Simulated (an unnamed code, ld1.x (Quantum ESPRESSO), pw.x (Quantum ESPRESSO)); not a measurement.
# Equation-of-state test of one TM potential (Mo (Z = 42))

ld1.x (Quantum ESPRESSO) 7.5 input, shortened:

```
&input
   title='Mo', zed=42., rel=1, dft='PW', iswitch=3,
   config='[Kr] 4d5 5s1 5p0'
 /
 &inputp
   pseudotype=2, tm=.true., lloc=0,
   nlcc=.false.
 /
3
5P  2  1   0.00   0.00  2.80  2.80  0.0
4D  3  2   5.00   0.00  2.50  2.50  0.0
5S  1  0   1.00   0.00  2.30  2.30  0.0
 &test
   configts(1)='4d5 5s1 5p0'
 /
```

Atomic tests: cutoffs needed: 30 Ry and 35 Ry (the cutoffs (Ry, on a coarse ladder) from which the occupation-weighted sum of valence levels, in a spherical-Bessel basis at the reference potential, stays within 10 and 1 mRy of its value at 400 Ry); ghost test: no extra level below or beside the all-electron valence levels (p, d, s, f tested) (spherical-Bessel basis up to 400 Ry, 20 bohr box); largest excitation error: -179 meV (all-electron minus pseudo) for 4d3 5s0 5p0, out of 7 test configurations.

Crystal test: bcc Mo in pw.x 7.5, no spin, 15³ k-points, Fermi–Dirac smearing 0.01 Ry, cutoffs 45/180 Ry. The reference is all-electron LAPW (unnamed code) with the same functional, mesh and smearing; V0 and B0 come from Birch–Murnaghan fits to the pressures at five volumes. Errors are pseudo minus all-electron; Δ is the rms difference of the E(V) curves that follow from these fits, minima aligned, over ±6 % about the mean V0. Mesh and smearing are coarse, so the numbers serve the comparison and aren't converged zero-temperature values; the lattice is a test structure that the element need not adopt.

All-electron: a0 = 3.113 Å (V0 = 15.08 Å³/atom), B0 = 291.6 GPa.

Question: How far does the potential miss the all-electron equation of state?

Answer: mean pressure error (GPa): +5.82; a0 (Å): 3.133; a0 error (%): +0.64; B0 error (%): -1.0; Δ (meV/atom): 18.5. The largest radius (2.80 bohr) exceeds half the bond length (2.55 bohr), so the spheres overlap, which is one possible source of error among others. This is a poor potential for the solid.

| V (Å³/atom) | P all-electron (GPa) | P pseudo (GPa) |
| --- | --- | --- |
| 14.314 | 16.92 | 23.86 |
| 14.690 | 8.05 | 14.37 |
| 15.067 | 0.24 | 6.00 |
| 15.444 | -6.63 | -1.36 |
| 15.820 | -12.67 | -7.84 |

Question: At the middle volume, how do free energy and pressure move when the wave cutoff is lowered (ecutrho kept at four times it)?

Answer:

```csv
cutoff (Ry),shift of F (meV/atom),shift of P (GPa)
20,+2699.9,-109.55
27,+272.9,-20.09
36,+5.2,-0.20
```

Input at the middle volume:

```
&control
  calculation='scf', prefix='x', pseudo_dir='./', outdir='./tmp', tstress=.true., disk_io='none'
/
&system
  ibrav=0, nat=1, ntyp=1, ecutwfc=45, ecutrho=180, nbnd=10,
  occupations='smearing', smearing='fd', degauss=0.01
/
&electrons
  conv_thr=1e-09, mixing_beta=0.4, electron_maxstep=70
/
ATOMIC_SPECIES
Mo 1.0 Mo.UPF
CELL_PARAMETERS angstrom
  -1.55592598 1.55592598 1.55592598
  1.55592598 -1.55592598 1.55592598
  1.55592598 1.55592598 -1.55592598
ATOMIC_POSITIONS crystal
Mo 0.0000 0.0000 0.0000
K_POINTS automatic
15 15 15 0 0 0
```

```bash
pw.x < Mo.scf.in > Mo.scf.out
```

Lines of the output:

```
Message from routine setup:
     using ibrav=0 with symmetry is DISCOURAGED, use correct ibrav instead
     lattice parameter (alat)  =       5.0927  a.u.
     unit-cell volume          =     101.6772 (a.u.)^3
     number of electrons       =         6.00
     number of Kohn-Sham states=           10
     kinetic-energy cutoff     =      45.0000  Ry
     charge density cutoff     =     180.0000  Ry
     scf convergence threshold =      1.0E-09
     Exchange-correlation= PW
     number of k points=   120  Fermi-Dirac smearing, width (Ry)=  0.0100
     iteration #  1     ecut=    45.00 Ry     beta= 0.40
     total energy              =     -16.22818508 Ry
     estimated scf accuracy    <       0.09491805 Ry
     iteration #  2     ecut=    45.00 Ry     beta= 0.40
     total energy              =     -16.22527149 Ry
     estimated scf accuracy    <       0.01643811 Ry
     iteration #  3     ecut=    45.00 Ry     beta= 0.40
     total energy              =     -16.22766731 Ry
     estimated scf accuracy    <       0.00024900 Ry
     iteration #  4     ecut=    45.00 Ry     beta= 0.40
     total energy              =     -16.22768860 Ry
     estimated scf accuracy    <       0.00001552 Ry
     iteration #  5     ecut=    45.00 Ry     beta= 0.40
     total energy              =     -16.22769079 Ry
     estimated scf accuracy    <       0.00000013 Ry
     iteration #  6     ecut=    45.00 Ry     beta= 0.40
     total energy              =     -16.22769085 Ry
     estimated scf accuracy    <       0.00000002 Ry
     iteration #  7     ecut=    45.00 Ry     beta= 0.40
     the Fermi energy is    14.6549 ev
!    total energy              =     -16.22769085 Ry
     estimated scf accuracy    <          1.7E-10 Ry
     smearing contrib. (-TS)   =      -0.00270954 Ry
     The total energy is F=E-TS. E is the sum of the following terms:
     one-electron contribution =       9.92446561 Ry
     hartree contribution      =       0.33912379 Ry
     xc contribution           =      -4.20962566 Ry
     ewald contribution        =     -22.27894506 Ry
     convergence has been achieved in   7 iterations
          total   stress  (Ry/bohr**3)                   (kbar)     P=       60.02
     Message from routine punch:
     Nothing written, as per user request (disk_io='none')
```

The run at the middle volume (120 k-points, 7 iterations) took about 7.1 s on one core of a shared host (Neoverse-V1, 32 threads, 247 GiB, load 18).
